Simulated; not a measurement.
Molecular dynamics on a 2×2×2 supercell (16 atoms) of ScBi (rocksalt), relaxed with r2SCAN. Forces come from PBE: a Nosé-Hoover thermostat at fixed volume, 1000 K, steps of 1.5 fs. Classical nuclei, no spin polarisation; a few dozen steps show the first response, not equilibrium.

```yaml
crystal:
  lattice:
    - [0.0, 6.0138119108, 6.0138119108]
    - [6.0138119108, 0.0, 6.0138119108]
    - [6.0138119108, 6.0138119108, 0.0]
  atoms:
    - { symbol: Sc, position: [0.0, 0.0, 0.0] }
    - { symbol: Bi, position: [0.25, 0.25, 0.25] }
    - { symbol: Sc, position: [0.0, 0.0, 0.5] }
    - { symbol: Bi, position: [0.25, 0.25, 0.75] }
    - { symbol: Sc, position: [0.0, 0.5, 0.0] }
    - { symbol: Bi, position: [0.25, 0.75, 0.25] }
    - { symbol: Sc, position: [0.0, 0.5, 0.5] }
    - { symbol: Bi, position: [0.25, 0.75, 0.75] }
    - { symbol: Sc, position: [0.5, 0.0, 0.0] }
    - { symbol: Bi, position: [0.75, 0.25, 0.25] }
    - { symbol: Sc, position: [0.5, 0.0, 0.5] }
    - { symbol: Bi, position: [0.75, 0.25, 0.75] }
    - { symbol: Sc, position: [0.5, 0.5, 0.0] }
    - { symbol: Bi, position: [0.75, 0.75, 0.25] }
    - { symbol: Sc, position: [0.5, 0.5, 0.5] }
    - { symbol: Bi, position: [0.75, 0.75, 0.75] }
kpoints:
  mp_grid: { grid: [2, 2, 2] }
hamiltonian:
  xc: pbe
scf:
  occupations: { method: fermi_dirac, width: 0.086 }
md:
  ensemble: nvt_nose_hoover
  temperature: 1000
  timestep: 1.5
  n_steps: 40
  initial_velocities: maxwell_boltzmann
  seed: 4035
```

Command: `dft run input.yaml --threads 4 --pin off --max-ram 3686MiB --backend cpu --events-out ev --progress --plain --runs-dir out`. It took 3.3 min on 4 threads of Arm Neoverse V1, with other jobs on the host; peak host memory 1.8 GiB.

```tsv
step	t (fs)	T (K)	free energy F from step 0 (meV/atom)	kinetic energy (meV/atom)	largest force (eV/Å)
0	0	1000	0.0	121.2	0.00
1	1.5	998	0.2	121.0	0.09
2	3	993	0.9	120.3	0.18
3	4.5	984	1.9	119.3	0.27
4	6	972	3.4	117.8	0.36
5	7.5	957	5.3	115.9	0.45
6	9	938	7.5	113.7	0.53
7	10.5	917	10.1	111.1	0.62
8	12	892	13.1	108.2	0.70
9	13.5	866	16.3	104.9	0.78
10	15	837	19.8	101.5	0.86
11	16.5	807	23.5	97.8	0.94
12	18	775	27.4	93.9	1.01
13	19.5	742	31.5	89.9	1.08
14	21	708	35.7	85.7	1.15
15	22.5	673	39.9	81.6	1.22
16	24	639	44.2	77.4	1.28
17	25.5	604	48.4	73.2	1.34
18	27	571	52.6	69.2	1.39
19	28.5	538	56.6	65.2	1.44
20	30	507	60.5	61.5	1.49
21	31.5	478	64.2	57.9	1.53
22	33	450	67.6	54.6	1.57
23	34.5	425	70.8	51.5	1.60
24	36	402	73.7	48.8	1.62
25	37.5	383	76.2	46.4	1.64
26	39	366	78.4	44.3	1.66
27	40.5	352	80.3	42.6	1.66
28	42	341	81.8	41.3	1.67
29	43.5	333	82.9	40.3	1.69
30	45	328	83.6	39.8	1.71
31	46.5	327	84.0	39.6	1.73
32	48	328	84.1	39.7	1.74
33	49.5	332	83.8	40.2	1.75
34	51	339	83.2	41.0	1.75
35	52.5	348	82.4	42.1	1.75
36	54	359	81.3	43.5	1.75
37	55.5	372	80.0	45.1	1.74
38	57	387	78.5	46.9	1.73
39	58.5	403	76.9	48.8	1.72
40	60	420	75.2	50.9	1.71
```

The temperature starts at 1000 K, is lowest at step 31 (327 K, 46.5 fs) and ends at 420 K. The thermostat hasn't had time to restore it. The atoms start on their lattice sites with kinetic energy alone, so much of it first passes into potential energy. By the last step the atoms have moved 0.18 Å in the root mean square, the drift of the whole cell taken out, 0.29 Å at most.

Positions (Å) and forces (eV/Å) at step 40:
```
Sc   0.050   0.125   0.110     0.114  -0.828  -0.432
Bi   3.193   2.877   3.059    -1.100   1.087  -0.720
Sc   2.840   3.205  -0.146     0.813  -0.612   0.737
Bi   5.870   5.980   2.967     0.599  -0.109   0.597
Sc   3.039   0.088   2.988    -0.378  -0.819  -0.295
Bi   5.961   2.911   5.951     0.223   1.118   0.111
Sc   6.058   2.824   2.947    -0.035   0.247   0.355
Bi   9.099   6.149   5.985     0.156  -0.306   0.107
Sc  -0.005   2.907   2.887     0.099   0.169   0.736
Bi   3.002   6.047   5.940     0.560   0.335   0.365
Sc   2.919   5.995   3.016     0.011  -0.164  -0.039
Bi   6.042   9.220   6.177    -0.278  -0.883  -1.340
Sc   3.063   3.091   5.948    -0.641   0.169   0.480
Bi   5.987   5.882   9.077     0.037  -0.029  -0.419
Sc   6.282   5.920   5.939    -1.137   0.526   0.257
Bi   8.915   9.023   9.033     0.954   0.099  -0.502
```
